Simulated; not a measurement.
Computed with DFT PBE, scalar-relativistic, plane waves, PAW. Several structures of Ca₂Al₂O were relaxed, and the powder pattern of one of them was computed from 10° to 70° in 2θ (λ = 1.5406 Å; lines under 1 % are left out).

Cu Kα1 powder pattern (kinematic, no thermal factors).
2θ (°) (relative intensity): 13.35 (51), 20.09 (5), 24.19 (7), 26.88 (97), 28.55 (100), 31.64 (2), 33.78 (2), 39.62 (80), 40.81 (3), 40.82 (58), 43.14 (8), 48.02 (1), 49.56 (63), 55.40 (11), 59.09 (2), 59.11 (18), 60.89 (2), 63.50 (19), 66.08 (24), 66.93 (16)

Question: Which structure gives it?
A.

```cif
data_structure
_symmetry_space_group_name_H-M 'P-6m2'
_symmetry_Int_Tables_number 187
_cell_length_a 3.5114
_cell_length_b 3.5114
_cell_length_c 10.2950
_cell_angle_alpha 90.000
_cell_angle_beta 90.000
_cell_angle_gamma 120.000
_cell_volume 109.93
loop_
_atom_site_label
_atom_site_type_symbol
_atom_site_symmetry_multiplicity
_atom_site_Wyckoff_symbol
_atom_site_fract_x
_atom_site_fract_y
_atom_site_fract_z
_atom_site_occupancy
Ca1 Ca 2 i 0.66667 0.33333 0.25584 1
Al1 Al 1 c 0.33333 0.66667 0.00000 1
Al2 Al 1 b 0.00000 0.00000 0.50000 1
O1 O 1 a 0.00000 0.00000 0.00000 1
```

B.

```cif
data_structure
_symmetry_space_group_name_H-M 'P4/mmm'
_symmetry_Int_Tables_number 123
_cell_length_a 4.4173
_cell_length_b 4.4173
_cell_length_c 6.6283
_cell_angle_alpha 90.000
_cell_angle_beta 90.000
_cell_angle_gamma 90.000
_cell_volume 129.33
loop_
_atom_site_label
_atom_site_type_symbol
_atom_site_symmetry_multiplicity
_atom_site_Wyckoff_symbol
_atom_site_fract_x
_atom_site_fract_y
_atom_site_fract_z
_atom_site_occupancy
Ca1 Ca 2 f 0.50000 0.00000 0.00000 1
Al1 Al 2 e 0.50000 0.00000 0.50000 1
O1 O 1 c 0.50000 0.50000 0.00000 1
```

C.

```cif
data_structure
_symmetry_space_group_name_H-M 'P-3m1'
_symmetry_Int_Tables_number 164
_cell_length_a 3.4651
_cell_length_b 3.4651
_cell_length_c 9.6281
_cell_angle_alpha 90.000
_cell_angle_beta 90.000
_cell_angle_gamma 120.000
_cell_volume 100.11
loop_
_atom_site_label
_atom_site_type_symbol
_atom_site_symmetry_multiplicity
_atom_site_Wyckoff_symbol
_atom_site_fract_x
_atom_site_fract_y
_atom_site_fract_z
_atom_site_occupancy
Ca1 Ca 2 d 0.33333 0.66667 0.35631 1
Al1 Al 2 d 0.33333 0.66667 0.90178 1
O1 O 1 b 0.00000 0.00000 0.50000 1
```

Answer: B. Its strongest line, at 2θ = 28.55°, has d = λ/(2 sin θ) = 3.124 Å and is the (1 1 0) reflection of the conventional P4/mmm cell with a = 4.417 Å, c = 6.628 Å. The others have their strongest lines at 34.2° (A); 35.2° (C).

The cells needn't be stable.
